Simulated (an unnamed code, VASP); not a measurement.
**One calculation of GaP, two programs**

INCAR

```
PREC = Accurate
ENCUT = 600
EDIFF = 1E-6
ISMEAR = -1
SIGMA = 0.1
LREAL = False
LASPH = True
NELM = 60
ALGO = Normal
ISIF = 3
LWAVE = False
LCHARG = False
GGA = PE
IBRION = 2
NSW = 60
EDIFFG = -0.005
```

The input KPOINTS:

```
Automatic mesh
0
Gamma
  14 14 14
```

POSCAR

```
GaP
1.0
    0.0000000000      2.3472160896      2.3472160896
    2.3472160896      0.0000000000      2.3472160896
    2.3472160896      2.3472160896      0.0000000000
Ga P
1 1
Direct
    0.0000000000      0.0000000000      0.0000000000
    0.5000000000      0.5000000000      0.5000000000
```

Input for the unnamed code:

```yaml
crystal:
  lattice:
    - [0.0, 2.3472160896, 2.3472160896]
    - [2.3472160896, 0.0, 2.3472160896]
    - [2.3472160896, 2.3472160896, 0.0]
  atoms:
    - { symbol: Ga, position: [0.0, 0.0, 0.0] }
    - { symbol: P, position: [0.5, 0.5, 0.5] }
kpoints:
  mp_grid: { grid: [14, 14, 14] }
scf:
  occupations: { method: fermi_dirac, width: 0.1 }
hamiltonian:
  xc: pbe
  pseudopotentials: { kind: paw }
output:
  forces: true
  stress: true
  write_density: true
  write_potential: true
  elf: true
  volumetric_format: npy
relax:
  f_tol: 0.005
  max_steps: 40
  cell: {}
```

Alike in both runs: task relaxation of cell and atoms; functional PBE; k mesh 14 × 14 × 14; occupations fermi-dirac, width 0.1 eV; no spin polarisation.

|  | VASP | unnamed code |
| --- | --- | --- |
| version | VASP 6.6.1 | unnamed code |
| potentials or method | VASP PAW PBE potentials, release 64 (Ga_d, P) | PAW with the unnamed code's default frozen-core files, scalar-relativistic |
| plane-wave cutoff (eV) | 600 | 420 |
| valence electrons in the cell | 18 | 18 |

|  | VASP | unnamed code | unnamed code less VASP |
| --- | --- | --- | --- |
| relaxed volume (Å³/atom) | 17.19 | 17.17 | -0.016 |
| relaxed cell length with the largest relative difference (Å) | 3.650 | 3.649 | -0.0011 |
| energy change over the relaxation (meV/atom) | -485 | -484 | +1.6 |

Caveats: the volume moved by over 15 % (VASP).

Cost of the runs:

|  | unnamed code | VASP |
| --- | --- | --- |
| wall time | 18 s | not given |
| run on | 1 thread | 1 core |
| processor | Intel Xeon Platinum 8488C (Sapphire Rapids) | Intel Xeon 6975P-C (Granite Rapids) |
| launch command | `dft run input.yaml --threads 1 --pin off --max-ram 2048MiB --backend cpu --events-out ev --progress --plain --runs-dir out` | `mpirun -np 1 vasp_std > vasp.out` |

Each time is that of a single run on a host shared with other jobs, which can slow it. The unnamed code's time covers its whole relaxation, of 9 steps. The unnamed code was a development build.
